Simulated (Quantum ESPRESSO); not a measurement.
Runs of Quantum ESPRESSO 7.5 on TiCl2. Symmetry: C2/m, No. 12, monoclinic system. The conventional cell has a = 6.724 Å, b = 4.122 Å, c = 4.741 Å, α = 90.00°, β = 90.04°, γ = 90.00°. Ti (site symmetry 2/m) is surrounded by 6 Cl at 2.51 to 2.78 Å. Cl (site symmetry m) has 3 Ti at 2.51 to 2.78 Å as nearest neighbours. The cell comes from a database or a generator and needn't be the stable form of this composition.

| U | iterations with occupations held | gap on the mesh (eV) | moment (μB) | largest force (eV/Å) |
| --- | --- | --- | --- | --- |
| Ti d U = 1 eV | 5 | 0.82 | 2.00 | 1.57 |
| Ti d U = 4 eV | 5 | 2.68 | 2.00 | 1.46 |
| Ti d U = 7 eV | 8 | (a) | 2.00 | (c) |
| Ti d U = 5 eV | 5 | (b) | 2.00 | 1.43 |
| Ti d U = 3 eV | 8 | 2.14 | 2.00 | 1.50 |

Alike in all rows: task single point; level PBE+U; potentials or basis JTH 2.0 PBE; spin collinear, ferromagnetic start; cell as given; k mesh 3 × 3 × 2; cutoff (eV) 490; smearing gaussian 0.05 eV; the mesh is coarse, so values aren't converged.

Question: Estimate the missing entries.

Answer: (a) 3.74; (b) 3.13; (c) 1.36.

Caveats: all runs use coarse meshes; an odd mesh through Γ misses points on the zone boundary, where band edges often lie; forces of over 1 eV/Å show positions far from the minimum, so gaps and moduli don't describe the material at rest.

Time and hardware: 5 timed runs behind this (PBE+U single point; inputs of 3 atoms) needed 43 s to 2.4 min of wall time each (median 92 s), on one thread of Arm Neoverse V2. The hosts were shared with other jobs, which can slow a run.
